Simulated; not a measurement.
**PaO (rocksalt structure)**

**The experiment.** The Crystallography Open Database holds a cell as deposited of cubic PaO (space group Fm-3m), temperature not stated (1975): a = 4.923 Å, 14.91 Å³/atom.

The computed numbers are results of PBE+U (U_eff = 3 eV on Pa 5f), scalar-relativistic (collinear spin) in a plane-wave PAW code at 420 eV, Γ-centred 10×10×10 mesh, 0.05 eV Gaussian smearing. The datasets are the program's generated set soft_2.

```xyz
2
Lattice="0.0000 2.5180 2.5180 2.5180 0.0000 2.5180 2.5180 2.5180 0.0000" Properties=species:S:1:pos:R:3 pbc="T T T"
Pa    2.5180    2.5180    2.5180
O     0.0000    0.0000    0.0000
```

The start was a prototype's sites filled with these elements; the Crystallography Open Database holds the compound in this structure.

Magnetic state: ferromagnetic, site spin moments Pa 0.87 μB.

The cell above was scaled in volume, with the cubic shape held. Energies are counted from the cell above.

The electronic state has lower symmetry than the lattice and leaves a non-hydrostatic stress of up to 5.7 GPa in this cell.

```
V (Å³/atom)  ΔE (meV/atom)  P (GPa)  largest moment (μB)
      15.09           26.8     10.4                 0.85
      15.33           13.7      7.2                 0.86
      15.65            3.1      3.4                 0.87
      15.97            0.0     -0.1                 0.87
      16.28            3.0     -2.7                 0.88
      16.60           10.9     -5.4                 0.88
      17.08           32.7     -8.9                 0.88
      17.56           63.6    -11.9                 0.88
```

**Question.** What do the points give for the equilibrium volume, the bulk modulus and its pressure derivative (third-order Birch–Murnaghan)?

**Answer.** V0 = 15.97 Å³/atom, B0 = 156 GPa, B0′ isn't fixed: the energies give 5.0, and a fit of the pressures differs by over 0.35.

B0·V0 = 156.3 GPa × 15.97 Å³ = 15.58 eV/atom sets the scale: near the minimum ΔE ≈ ½ B0 V0 x², with x = V/V0 − 1, and a pressure of 1.6 GPa squeezes the volume by about 1 %. At the ends of the curve: x = −5.6 % predicts 24.0 meV/atom and the run gives 26.8; x = +9.9 % predicts 77.0 meV/atom and the run gives 63.6. The curve is steeper than the parabola on the compressed side and flatter on the expanded side: the bulk modulus rises with pressure.

**Against experiment.** PBE+U gives 5.036 Å and 15.97 Å³/atom, +7.1 % in volume (+2.3 % in length) from the database's cell. A miss this large is the U's doing: it overlocalises f electrons that bond in the real crystal. Spin–orbit coupling, left out, also moves the volume of such heavy elements' compounds.

With a Hubbard U or exact exchange the result depends on the state in which the open shell ends, and a lower one can't be excluded. For elements this heavy, spin–orbit coupling would shift levels and gaps; it isn't included here. The order of the orbitals lowers the symmetry, along an axis that is one of several equivalent ones. Site moments are of spin, integrated over atomic spheres. A U this large suits insulating oxides and halides; in metallic or weakly ionic compounds it tends to overlocalise the f shell and to swell the cell, often by several per cent. Moments, order and f weight that it makes in a metal aren't predictions.

Cost: 8 of the runs behind this (inputs of 2 atoms) needed 8.8 to 25 s of wall time each (median 12 s), on 2 threads (processor not recorded). The program was a development build.
